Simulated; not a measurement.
**Au₂S: frozen-core PAW against all-electron methods**

```
CELL_PARAMETERS angstrom
0.00000 3.10860 3.10860
3.10860 0.00000 3.10860
3.10860 3.10860 0.00000
ATOMIC_POSITIONS crystal
S 0.00000 0.00000 0.00000
Au 0.25000 0.25000 0.25000
Au 0.75000 0.75000 0.75000
```

Atom numbers follow the list: S1, Au2, Au3.

Conventional cell: a = 6.217 Å, b = 6.217 Å, c = 6.217 Å, α = 90.00°, β = 90.00°, γ = 90.00°. Around S (atom 1) lie 8 Au at 2.69 Å. Au (atom 2) has 4 S at 2.69 Å as nearest neighbours.

The structure comes from a relaxation in the same program, started in the fluorite type, and has space group Fm-3m. Whether it is a known phase or the ground state wasn't checked.

Spin–orbit coupling is left out, though it moves levels of the heavy atoms by tenths of an eV or more.

Methods: DFT, PBE, PAW with the program's default frozen-core files, scalar-relativistic; DFT, PBE, all-electron PAW with datasets made for the crystal, scalar-relativistic; DFT, PBE, all-electron LAPW, scalar-relativistic.

For PAW: a Γ-centred 13×13×13 k mesh, Fermi–Dirac smearing of 0.05 eV, cutoff 420 eV, no spin polarisation. The crystal-made all-electron datasets (AE datasets) take a cutoff of 260 eV at this cell. LAPW targets a basis error of 0.5 meV/atom. The runs share mesh, smearing and spin set-up. Plane-wave (PAW) pressures include the program's estimate of the Pulay term.

Stress and pressure are positive in compression.

Levels count from the Fermi level.

| quantity | PAW | AE datasets | LAPW |
| --- | --- | --- | --- |
| pressure (GPa) | 0.00 | 0.01 | 0.01 |
| highest filled level at U (eV) | -1.236 | -1.236 | -1.236 |
| lowest empty level at U (eV) | 1.595 | 1.595 | 1.595 |
| highest filled level at X (eV) | -1.686 | -1.686 | -1.686 |
| lowest empty level at X (eV) | 1.527 | 1.526 | 1.526 |
| highest filled level at K (eV) | -1.236 | -1.236 | -1.236 |
| lowest empty level at K (eV) | 1.595 | 1.595 | 1.595 |

Time and hardware: 3 timed runs behind this (inputs of 3 atoms) took 18 to 91 s of wall time each, on one thread (processor not recorded). The program was a development build.
